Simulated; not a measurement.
# Is this CrSi8Mo3 structure stable?

The cell was found from a structure generator's guess, not taken from experiment.

All numbers below come from DFT PBE, scalar-relativistic, plane waves, PAW. Settings of the last relaxation (12-atom cell): 420 eV, 10×10×4 k points, Gaussian smearing of 0.10 eV, no spin polarisation.

```cif
data_structure
_symmetry_space_group_name_H-M 'Cmmm'
_symmetry_Int_Tables_number 65
_cell_length_a 4.5123
_cell_length_b 7.8037
_cell_length_c 9.0091
_cell_angle_alpha 90.000
_cell_angle_beta 90.000
_cell_angle_gamma 90.000
_cell_volume 317.23
loop_
_atom_site_label
_atom_site_type_symbol
_atom_site_symmetry_multiplicity
_atom_site_Wyckoff_symbol
_atom_site_fract_x
_atom_site_fract_y
_atom_site_fract_z
_atom_site_occupancy
Cr1 Cr 2 d 0.00000 0.00000 0.50000 1
Si1 Si 4 i 0.50000 0.83408 0.00000 1
Si2 Si 8 n 0.50000 0.33663 0.25492 1
Si3 Si 4 j 0.50000 0.83489 0.50000 1
Mo1 Mo 2 a 0.00000 0.00000 0.00000 1
Mo2 Mo 4 l 0.50000 0.00000 0.25217 1
```

The zero of energy is the elements' standard structures at the same level; no fitted shifts are applied.

Question: These tests were run: energy against the elements; random kick, then relaxation without symmetry; phonons on a 2×2×1 q mesh. What do they show?

Answer:

```json
{"test": "energy against the elements", "result": "−0.44 eV/atom"}
{"test": "random kick, then relaxation without symmetry", "result": "returns"}
{"test": "phonons on a 2×2×1 q mesh", "result": "no imaginary mode on the mesh"}
```

It fails none of these tests. Whether a mixture of other phases lies lower isn't tested here.

Trial moments died out on the coarse mesh, so the last step has no spin; another magnetic start might hold. The kick test ran on a coarse mesh. The run for the phonons used a 10×10×4 k mesh and Fermi–Dirac smearing of 0.15 eV.

Wall times, where recorded: PBE single point (12 atoms), 25 s; PBE cell relaxation (2 runs, 12 atoms), 87 s to 1.8 min each; PBE phonon run, 52 min. They ran on 4 threads of Intel Xeon at 2.5 GHz (Skylake/Cascade Lake). Launch command: `dft run input.yaml --threads 4 --pin off --max-ram 8192MiB --backend cpu --events-out ev --progress --plain --runs-dir out`. Each time covers all that its run computed. The hosts were shared with other jobs. The program was a development build.
